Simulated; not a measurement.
Method: DFT PBE, scalar-relativistic, plane waves, PAW. All cells share a 420 eV cutoff and Γ-centred k meshes spaced at most about 0.3 Å⁻¹ (about 0.25 or finer for metals, 2π included). No spin polarisation.

All energies are static (0 K, no zero-point motion).

Two forms of Mg2ZnTeS2 were relaxed alike.

A.

```
CELL_PARAMETERS angstrom
-1.90214 1.90214 8.50087
1.90214 -1.90214 8.50087
1.90214 1.90214 -8.50087
ATOMIC_POSITIONS crystal
Mg 0.82036 0.82036 0.00000
Mg 0.17964 0.17964 0.00000
Zn 0.50000 0.50000 0.00000
Te 0.00000 0.00000 0.00000
S 0.67101 0.67101 0.00000
S 0.32899 0.32899 0.00000
```

B.

```
CELL_PARAMETERS angstrom
6.16002 -3.60882 0.00000
6.16002 3.60882 0.00000
0.00000 0.00000 6.80532
ATOMIC_POSITIONS crystal
Mg 0.83345 0.52814 0.98168
Mg 0.47186 0.16655 0.98168
Mg 0.52814 0.83345 0.48168
Mg 0.16655 0.47186 0.48168
Zn 0.19311 0.80689 0.02275
Zn 0.80689 0.19311 0.52275
Te 0.83864 0.16136 0.13332
Te 0.16136 0.83864 0.63332
S 0.50158 0.83069 0.11779
S 0.16931 0.49842 0.11779
S 0.83069 0.50158 0.61779
S 0.49842 0.16931 0.61779
```

Question: Which form is favoured at zero pressure, and by what margin per atom?

Answer: B is lower, by 137 meV/atom. A has space group I4/mmm (No. 139), 20.5 Å³/atom and no gap on its mesh; B has space group Cmc2_1 (No. 36), 25.2 Å³/atom and a gap of 2.43 eV. Counting S or Te atoms around Mg and Zn (for each partner element, those within 1.25 times its shortest distance or 1.15 times the sum of covalent radii, where it is the nearest in units of that sum or under 1.3; a plus sign parts groups by distance over the sum of covalent radii), A has Mg 6, Zn 4+2 and B has Mg 4, Zn 4. The lower one is the more open, so pressure narrows the difference. Both come from invented guesses.

Spin–orbit coupling, which can matter for Te, is left out. Kohn–Sham gaps at this level usually fall short of measured ones. The missing spin–orbit coupling can work the other way here. Cells relaxed within their symmetry can be saddle points.
